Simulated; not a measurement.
# CoN: pressure against volume

How stiff is CoN, and at what volume does the pressure vanish? The cell is scaled evenly, atoms carried along, and solved with LAPW, PAW and all-electron datasets made for the crystal.

Computed with an electronic-structure code (DFT PBE, scalar-relativistic, unless a step's input says otherwise).

1 further run of the same task is left out (set aside as unsound or not needed).

## 1. The system as given

The structure is cubic, space group F-43m (No. 216). Conventional cell: a = 4.248 Å, b = 4.248 Å, c = 4.248 Å, α = 90.00°, β = 90.00°, γ = 90.00°. Co (site symmetry -43m) has 4 N at 1.84 Å as nearest neighbours. N (site symmetry -43m) is surrounded by 4 Co at 1.84 Å.

Structure file:

```cif
data_structure
_symmetry_space_group_name_H-M 'P 1'
_symmetry_Int_Tables_number 1
_cell_length_a 3.0037
_cell_length_b 3.0037
_cell_length_c 3.0037
_cell_angle_alpha 60.000
_cell_angle_beta 60.000
_cell_angle_gamma 60.000
_cell_volume 19.16
loop_
_atom_site_label
_atom_site_type_symbol
_atom_site_fract_x
_atom_site_fract_y
_atom_site_fract_z
_atom_site_occupancy
Co1 Co 0.00000 0.00000 0.00000 1
N1 N 0.25000 0.25000 0.25000 1
```

The structure (zincblende type) was typed from a prototype and relaxed by PAW; whether it is the ground state wasn't tested.

Atoms are numbered in the order of the input: Co1, N2.

## 2. Volume × 0.9405, LAPW

input.yaml

```yaml
crystal:
  lattice:
    - [0.0, 2.08092169, 2.08092169]
    - [2.08092169, 0.0, 2.08092169]
    - [2.08092169, 2.08092169, 0.0]
  atoms:
    - { symbol: Co, position: [0.0, 0.0, 0.0], spin: 2.0 }
    - { symbol: "N", position: [0.25, 0.25, 0.25] }
magnetization:
  spin_polarized: true
kpoints:
  mp_grid: { grid: [16, 16, 16] }
scf:
  occupations: { method: fermi_dirac, width: 0.03 }
hamiltonian:
  xc: pbe
  pseudopotentials: { kind: all_electron, lapw: { basis_error: 0.0005 } }
output:
  forces: true
  stress: true
  eigenvalues: true
```

## 3. Volume × 0.9405, PAW

Edit input.yaml of step 2 so:

```diff
@@ -16,3 +16,3 @@
   xc: pbe
-  pseudopotentials: { kind: all_electron, lapw: { basis_error: 0.0005 } }
+  pseudopotentials: { kind: paw }
 output:
@@ -21 +21,2 @@
   eigenvalues: true
+  efg: { contact_densities: true }
```

## 4. Volume × 0.9405, crystal datasets

Edit input.yaml of step 3 so:

```diff
@@ -16,3 +16,3 @@
   xc: pbe
-  pseudopotentials: { kind: paw }
+  pseudopotentials: { kind: all_electron, datasets: crystal }
 output:
```

## 5. Volume × 0.97, LAPW

input.yaml

```yaml
crystal:
  lattice:
    - [0.0, 2.102455029, 2.102455029]
    - [2.102455029, 0.0, 2.102455029]
    - [2.102455029, 2.102455029, 0.0]
  atoms:
    - { symbol: Co, position: [0.0, 0.0, 0.0], spin: 2.0 }
    - { symbol: "N", position: [0.25, 0.25, 0.25] }
magnetization:
  spin_polarized: true
kpoints:
  mp_grid: { grid: [16, 16, 16] }
scf:
  occupations: { method: fermi_dirac, width: 0.03 }
hamiltonian:
  xc: pbe
  pseudopotentials: { kind: all_electron, lapw: { basis_error: 0.0005 } }
output:
  forces: true
  stress: true
  eigenvalues: true
```

## 6. Volume × 0.97, PAW

Edit input.yaml of step 5 so:

```diff
@@ -16,3 +16,3 @@
   xc: pbe
-  pseudopotentials: { kind: all_electron, lapw: { basis_error: 0.0005 } }
+  pseudopotentials: { kind: paw }
 output:
@@ -21 +21,2 @@
   eigenvalues: true
+  efg: { contact_densities: true }
```

## 7. Volume × 1.03, LAPW

input.yaml

```yaml
crystal:
  lattice:
    - [0.0, 2.1449403145, 2.1449403145]
    - [2.1449403145, 0.0, 2.1449403145]
    - [2.1449403145, 2.1449403145, 0.0]
  atoms:
    - { symbol: Co, position: [0.0, 0.0, 0.0], spin: 2.0 }
    - { symbol: "N", position: [0.25, 0.25, 0.25] }
magnetization:
  spin_polarized: true
kpoints:
  mp_grid: { grid: [16, 16, 16] }
scf:
  occupations: { method: fermi_dirac, width: 0.03 }
hamiltonian:
  xc: pbe
  pseudopotentials: { kind: all_electron, lapw: { basis_error: 0.0005 } }
output:
  forces: true
  stress: true
  eigenvalues: true
```

## 8. Volume × 1.03, PAW

Edit input.yaml of step 7 so:

```diff
@@ -16,3 +16,3 @@
   xc: pbe
-  pseudopotentials: { kind: all_electron, lapw: { basis_error: 0.0005 } }
+  pseudopotentials: { kind: paw }
 output:
@@ -21 +21,2 @@
   eigenvalues: true
+  efg: { contact_densities: true }
```

## 9. Volume × 1.06, LAPW

input.yaml

```yaml
crystal:
  lattice:
    - [0.0, 2.1655660059, 2.1655660059]
    - [2.1655660059, 0.0, 2.1655660059]
    - [2.1655660059, 2.1655660059, 0.0]
  atoms:
    - { symbol: Co, position: [0.0, 0.0, 0.0], spin: 2.0 }
    - { symbol: "N", position: [0.25, 0.25, 0.25] }
magnetization:
  spin_polarized: true
kpoints:
  mp_grid: { grid: [16, 16, 16] }
scf:
  occupations: { method: fermi_dirac, width: 0.03 }
hamiltonian:
  xc: pbe
  pseudopotentials: { kind: all_electron, lapw: { basis_error: 0.0005 } }
output:
  forces: true
  stress: true
  eigenvalues: true
```

## 10. Volume × 1.06, PAW

Edit input.yaml of step 9 so:

```diff
@@ -16,3 +16,3 @@
   xc: pbe
-  pseudopotentials: { kind: all_electron, lapw: { basis_error: 0.0005 } }
+  pseudopotentials: { kind: paw }
 output:
@@ -21 +21,2 @@
   eigenvalues: true
+  efg: { contact_densities: true }
```

## 11. Volume × 1.06, crystal datasets

Edit input.yaml of step 10 so:

```diff
@@ -16,3 +16,3 @@
   xc: pbe
-  pseudopotentials: { kind: paw }
+  pseudopotentials: { kind: all_electron, datasets: crystal }
 output:
```

(Steps that only read results are left out.)

**Question.** What will these runs give? Wanted: equilibrium volume; bulk modulus (for each run or level that gives them).

As calculated:

```
                      quantity          value
     equilibrium volume (LAPW)  9.578 Å³/atom
           bulk modulus (LAPW)        249 GPa
its pressure derivative (LAPW)            4.5
      equilibrium volume (PAW)  9.581 Å³/atom
            bulk modulus (PAW)        249 GPa
 its pressure derivative (PAW)            4.4
```

What this shows: By LAPW, the pressure vanishes at 9.58 Å³/atom (less than 0.1 % from the starting cell) and the bulk modulus there is 249 GPa (Birch-Murnaghan, third order). PAW's volume lies +0.03 % and its modulus +0.2 % from LAPW's. No thermal or zero-point expansion is included.

Cost: 13 timed runs behind this (inputs of 2 atoms) took 15 s to 2.2 min of wall time each (median 61 s), on one thread (processor not recorded). The program was a development build.
